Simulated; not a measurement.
# MgI2: a single-point run

Wanted: a converged single-point run for MgI2, and a check of what comes out. The structure is shown as the input types it. The cell is built on a prototype (3R-MoS2 type) and needn't be the phase found in nature.

Computed with an electronic-structure code (density functional or hybrid calculation with the settings of its input, plane waves (as first typed), unless a step's input says otherwise).

4 further runs of the same task are left out: 2 that didn't finish, 2 set aside as unsound or not needed.

## Step 1: Starting point

The structure is trigonal, space group R3m (No. 160). Conventional cell: a = 4.055 Å, b = 4.055 Å, c = 21.766 Å, α = 90.00°, β = 90.00°, γ = 120.00°. Around Mg (site symmetry 3m) lie 6 I at 2.98 Å. I (site symmetry 3m) is surrounded by 3 Mg at 2.98 Å.

Structure file:

```cif
data_structure
_symmetry_space_group_name_H-M 'R3m:H'
_symmetry_Int_Tables_number 160
_cell_length_a 4.0550
_cell_length_b 4.0550
_cell_length_c 21.7663
_cell_angle_alpha 90.000
_cell_angle_beta 90.000
_cell_angle_gamma 120.000
_cell_volume 309.95
loop_
_atom_site_label
_atom_site_type_symbol
_atom_site_symmetry_multiplicity
_atom_site_Wyckoff_symbol
_atom_site_fract_x
_atom_site_fract_y
_atom_site_fract_z
_atom_site_occupancy
Mg1 Mg 3 a 0.66667 0.33333 0.33332 1
I1 I 3 a 0.33333 0.66667 0.08459 1
I2 I 3 a 0.00000 0.00000 0.24876 1
```

## Step 2: Input and run

Contents of input.yaml:

```yaml
crystal:
  lattice:
    - [2.0274773882, 1.1705646158, 7.255423456]
    - [-2.0274773882, 1.1705646158, 7.255423456]
    - [0.0, -2.3411292317, 7.255423456]
  atoms:
    - { symbol: Mg, position: [-1.00368e-05, -1.00368e-05, -1.00368e-05] }
    - { symbol: I, position: [0.4179194843, 0.4179194843, 0.4179194843] }
    - { symbol: I, position: [0.2487572191, 0.2487572191, 0.2487572191] }
kpoints:
  mp_grid: { grid: [6, 6, 6] }
hamiltonian:
  xc: pbesol
scf:
  occupations: { method: methfessel_paxton, width: 1.5 }
  n_extra_bands: 4
output:
  forces: true
  stress: true
  eigenvalues: true
```

Run with:

```console
> dft run input.yaml --threads 4 --pin off --max-ram 3686MiB --backend cpu --events-out ev --progress --plain --runs-dir out
```

**Question.** How will this run end, and is anything wrong with its input?

This run ends as converged. That alone doesn't make the input a sound one.

The suspect setting: scf.occupations.method is methfessel_paxton; scf.occupations.width is 1.5. The width is far wider than usual, so occupations near the Fermi level are blurred and the entropy term grows.

To check: delete scf.occupations.width (the default then holds) and set scf.occupations.method to fixed.

Of two timed runs behind this (inputs of 3 atoms), the shorter needed 6.6 s of wall time and the longer 8.3 s, on 4 threads (processor not recorded). Of these: PBEsol single point, 8.3 s. The program was a development build.
